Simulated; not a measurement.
What a trial cell of Ta₂Se relaxes into

All numbers below come from DFT r2SCAN, scalar-relativistic, plane waves, PAW. Cutoff 500 eV, Γ-centred k mesh, Gaussian smearing, no spin polarisation in the final step.

Ta₂Se was placed on the anti-CaC2 structure type (I4/mmm, No. 139), with Se in place of Ca, Ta in place of C, at a guessed volume.

```
Ta Se
1.0
    -2.06208    2.06208    3.38203
     2.06208   -2.06208    3.38203
     2.06208    2.06208   -3.38203
Ta Se
2 1
Direct
  0.59300 0.59300 0.00000
  0.40700 0.40700 0.00000
  0.00000 0.00000 0.00000
```

Steps on the 6×6×6 mesh (3 atoms). 11 of 14 steps are shown, and the free energy counts from the last. Trial steps that were taken back and renewals of the plane-wave basis can be among the rows.

| step | ΔF (meV/atom) | V (Å³/atom) | P (GPa) | largest force component (eV/Å) |
| --- | --- | --- | --- | --- |
| 1 | 29791.2 | 19.17 | 483.62 | 408.188 |
| 2 | 4664.2 | 19.49 | 84.90 | 52.988 |
| 3 | 3511.1 | 20.23 | 51.03 | 34.660 |
| 5 | 1339.6 | 18.06 | 19.77 | 10.583 |
| 6 | 526.9 | 16.93 | 15.17 | 6.022 |
| 7 | 138.6 | 16.21 | 15.80 | 1.837 |
| 8 | 43.5 | 16.83 | 7.16 | 0.552 |
| 9 | 8.9 | 17.05 | 4.27 | 0.072 |
| 10 | 3.2 | 17.48 | -0.34 | 0.085 |
| 12 | 0.1 | 17.46 | 0.20 | 0.006 |
| 14 | 0.0 | 17.49 | -0.08 | 0.008 |

A final relaxation ran on a 18×18×18 mesh. The relaxed crystal, I4/mmm (No. 139):

```cif
data_structure
_symmetry_space_group_name_H-M 'I4/mmm'
_symmetry_Int_Tables_number 139
_cell_length_a 3.4034
_cell_length_b 3.4034
_cell_length_c 9.0792
_cell_angle_alpha 90.000
_cell_angle_beta 90.000
_cell_angle_gamma 90.000
_cell_volume 105.17
loop_
_atom_site_label
_atom_site_type_symbol
_atom_site_symmetry_multiplicity
_atom_site_Wyckoff_symbol
_atom_site_fract_x
_atom_site_fract_y
_atom_site_fract_z
_atom_site_occupancy
Ta1 Ta 4 e 0.50000 0.50000 0.16419 1
Se1 Se 2 a 0.00000 0.00000 0.00000 1
```

| Property | Result |
| --- | --- |
| Volume per atom | 17.53 Å³ |
| Density | 13.92 g/cm³ |
| Energy over the elements | 0.13 eV/atom |
| Gap on the 18×18×18 mesh | 0 eV (a metal) |

Formation energies are uncorrected and refer to the elements' standard structures at the same level.

The final run used a 18×18×18 mesh on its 3-atom cell and 0.10 eV smearing. The k mesh leaves about 4 meV/atom of noise in metals. Spin–orbit coupling is left out.

A structure relaxed within its symmetry needn't be a true minimum.

Cost: 3 runs of about 10 core-minutes in all, on Arm Neoverse V1 (shared hosts).